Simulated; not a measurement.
Computed with DFT PBE, scalar-relativistic, plane waves, PAW, and for the lanthanide a 4f-in-core norm-conserving potential. Settings: cutoff 630 eV, Γ-centred meshes spaced at most about 0.3 Å⁻¹, and about 0.25 Å⁻¹ or finer for metals (2π included), Gaussian smearing. No spin polarisation.

Each guess is relaxed in cell and atoms at zero pressure, on a coarse mesh first where it starts far from rest and then on a converged one. The steps can't lower the symmetry of the start, but it can rise. Energies are static (0 K, no zero-point motion).

Two unrelaxed guesses for Dy₃Br:

A.

```
Dy Br
1.0
     0.00000    4.00993    4.00993
     4.00993    0.00000    4.00993
     4.00993    4.00993    0.00000
Dy Br
3 1
Direct
  0.75000 0.75000 0.75000
  0.50000 0.50000 0.50000
  0.25000 0.25000 0.25000
  0.00000 0.00000 0.00000
```

B.

```
Dy Br
1.0
     1.91448   -2.68109    0.00000
     1.91448    2.68109    0.00000
     0.00000    0.00000   10.95686
Dy Br
3 1
Direct
  0.50000 0.50000 0.74671
  0.00000 0.00000 0.50000
  0.50000 0.50000 0.25329
  0.00000 0.00000 0.00000
```

Problem. Where do they end, and which end is lower?

Solution. B ends lower, by 0.52 eV/atom. A: Fm-3m at 32.2 Å³/atom → Fm-3m (BiF3 (D0_3) type) at 29.8 Å³/atom; B: Cmmm at 28.1 Å³/atom → Cmmm at 29.5 Å³/atom. Counting Dy atoms around Br (those within 1.25 times the shortest such distance or 1.15 times the sum of covalent radii, 1.27 where that leaves under three; a plus sign parts nearer from farther groups), the end of A has Br 8+6 and the end of B has Br 4+4. End of A. Conventional cell: a = 7.816 Å. Dy on a site of symmetry m-3m has 8 Dy at 3.38 Å and 6 Br at 3.91 Å; around Dy on a site of symmetry -43m lie 4 Br at 3.38 Å, 4 Dy at 3.38 Å and 6 Dy at 3.91 Å; Br has 8 Dy at 3.38 Å and 6 Dy at 3.91 Å. End of B. Conventional cell: a = 3.828 Å, b = 5.970 Å, c = 10.341 Å. Around Dy on a site of symmetry mm2 lie 2 Br at 3.08 Å, 6 Dy at 3.36–3.55 Å, 2 Dy at 3.83 Å, 2 Br at 3.84 Å and 2 Dy at 4.07 Å; around Dy on a site of symmetry mmm lie 8 Dy at 3.36–3.55 Å, 2 Dy at 3.83 Å and 4 Dy at 4.07 Å; Br is surrounded by 4 Dy at 3.08 Å, 4 Br at 3.55 Å, 2 Br at 3.83 Å and 4 Dy at 3.84 Å.

Ends held by symmetry can be saddle points.

The lanthanide is trivalent by construction, without f bands, f moments or other valences.
